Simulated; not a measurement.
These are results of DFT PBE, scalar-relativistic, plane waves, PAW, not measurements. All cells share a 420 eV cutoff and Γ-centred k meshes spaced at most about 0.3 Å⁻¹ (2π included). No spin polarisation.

Each guess is relaxed in cell and atoms at zero pressure, on a coarse mesh first where it starts far from rest and then on a converged one. The steps can't lower the symmetry of the start, but it can rise. Energies are static (0 K, no zero-point motion).

Two unrelaxed guesses for PdPt₃Se₈:

A.

```
Pd Pt Se
1.0
     5.36304    0.00000    0.00000
     0.00000    7.89094    0.00000
     0.00000    0.00000    6.83375
Pd Pt Se
1 3 8
Direct
  0.00000 0.00000 0.00000
  0.00000 0.50000 0.00000
  0.00000 0.25000 0.50000
  0.00000 0.75000 0.50000
  0.75000 0.00000 0.66667
  0.75000 0.50000 0.66667
  0.75000 0.25000 0.16667
  0.75000 0.75000 0.16667
  0.25000 0.25000 0.83333
  0.25000 0.75000 0.83333
  0.25000 0.50000 0.33333
  0.25000 0.00000 0.33333
```

B.

```
Pd Pt Se
1.0
     3.51699    0.00000    0.00000
     0.00000    6.82362    0.00000
    -0.02898    0.00000   12.05073
Pd Pt Se
1 3 8
Direct
  0.50000 0.00000 0.00000
  0.50000 0.50000 0.00000
  0.00000 0.75000 0.00000
  0.00000 0.25000 0.00000
  0.38123 0.69533 0.03708
  0.38123 0.19533 0.03708
  0.88123 0.55467 0.03708
  0.88123 0.05467 0.03708
  0.61877 0.80467 0.96292
  0.61877 0.30467 0.96292
  0.11877 0.94533 0.96292
  0.11877 0.44533 0.96292
```

Question: Where do they end, and which end is lower?

Answer: A ends lower, by 274 meV/atom. A: P2/m at 24.1 Å³/atom → P2/m at 25.5 Å³/atom; B: P-1 at 24.1 Å³/atom → P-1 at 42.3 Å³/atom. Counting Se atoms around Pd and Pt (those within 1.25 times the shortest such distance or 1.15 times the sum of covalent radii, 1.27 where that leaves under three; a plus sign parts nearer from farther groups), the end of A has Pd 6, Pt 6 and the end of B has Pd 2+2, Pt 4. The end of B holds Se–Se pairs (shortest 2.45 Å); in the end of A the shortest Se–Se distance is 3.39 Å. End of A. Conventional cell: a = 6.267 Å, b = 7.501 Å, c = 6.497 Å, β = 90.4°. Pd has 6 Se at 2.53 Å; around Pt on a site of symmetry 2/m lie 6 Se at 2.53 Å; Se on a site of symmetry m has 2 Pt at 2.53 Å and 1 Pd at 2.53 Å; 3 more sites not described. End of B. Conventional cell: a = 5.168 Å, b = 8.847 Å, c = 11.426 Å, α = 87.9°, β = 89.4°, γ = 76.3°. Pd has 2 Se at 2.44 Å, 2 Pt at 2.77 Å and 2 Se at 3.14 Å; Pt on a site of symmetry -1 is surrounded by 4 Se at 2.49–2.53 Å; around Se on its first site lie 1 Se at 2.45 Å and 2 Pt at 2.47–2.53 Å; 4 more sites not described.

Ends held by symmetry can be saddle points. Neither end is the lowest form computed: that has Pd and Pt ordered on cadmium iodide sites, space group P-3m1 (No. 164) and lies 1 meV/atom below the better end. Weakly bound directions are ill-defined at this level, which has no dispersion term (P2/m, P-1), and this can change margins and order among such cells. These runs have no spin–orbit coupling, which can matter for Pt. Some candidate types were left out of the draw beforehand, so a known form may be missing.
